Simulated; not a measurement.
All numbers below come from DFT PBE, scalar-relativistic, plane waves, PAW. Settings: cutoff 420 eV, Γ-centred meshes spaced at most about 0.3 Å⁻¹, and about 0.25 Å⁻¹ or finer for metals (2π included), Gaussian smearing. No spin polarisation.

These are static total energies at zero pressure.

Task: Which of these relaxed structures of TiAl₃ is the lowest in energy?
A.

```
Ti Al
1.0
     3.81752    0.00000    0.00000
     0.00000    3.81752    0.00000
     0.00000    0.00000    5.39434
Ti Al
1 3
Direct
  0.00000 0.00000 0.50000
  0.50000 0.50000 0.00000
  0.50000 0.50000 0.50000
  0.00000 0.00000 0.00000
```

B.

```
Ti Al
1.0
    -1.92273    1.92273    4.31118
     1.92273   -1.92273    4.31118
     1.92273    1.92273   -4.31118
Ti Al
1 3
Direct
  0.00000 0.00000 0.00000
  0.50000 0.50000 0.00000
  0.75000 0.25000 0.50000
  0.25000 0.75000 0.50000
```

C.

```
Ti Al
1.0
     2.99911    0.00000    0.00000
     0.00000    3.94145    0.00000
     0.00000    0.00000    5.53061
Ti Al
1 3
Direct
  0.00000 0.00000 0.00000
  0.00000 0.00000 0.50000
  0.50000 0.50000 0.75664
  0.50000 0.50000 0.24336
```

D.

```
Ti Al
1.0
     2.80078    0.00000    0.00000
     0.00000    4.71452    0.00000
     0.00000    0.00000    4.93225
Ti Al
1 3
Cartesian
  0.0000 2.3573 0.8037
  1.4004 2.3573 3.2750
  1.4004 0.0000 1.6466
  0.0000 0.0000 4.1392
```

Result: B. The next of these, C, lies 145 meV/atom higher. Forms: B TiAl3 (D0_22) type, I4/mmm; C Pmmm; D Pmm2; A P4/mmm. Counting all near atoms (those within 1.25 times the shortest distance at each site): B has Ti 12, Al 12; C has Ti 12, Al 12; D has Ti 12, Al 12; A has Ti 6, Al 6. Origin: A and C, invented; B and D, each reached from a Materials Project cell, among other starts. The lowest form computed isn't among them: it has Ti and Al ordered on fcc sites, space group I4/mmm (No. 139), 15.8 Å³/atom and lies 5 meV/atom below the best shown.

The k mesh leaves some 4 meV/atom of noise in the energy of each metallic cell. Cells relaxed within their symmetry can be saddle points. Some candidate types were left out of the draw beforehand, so a known form may be missing.
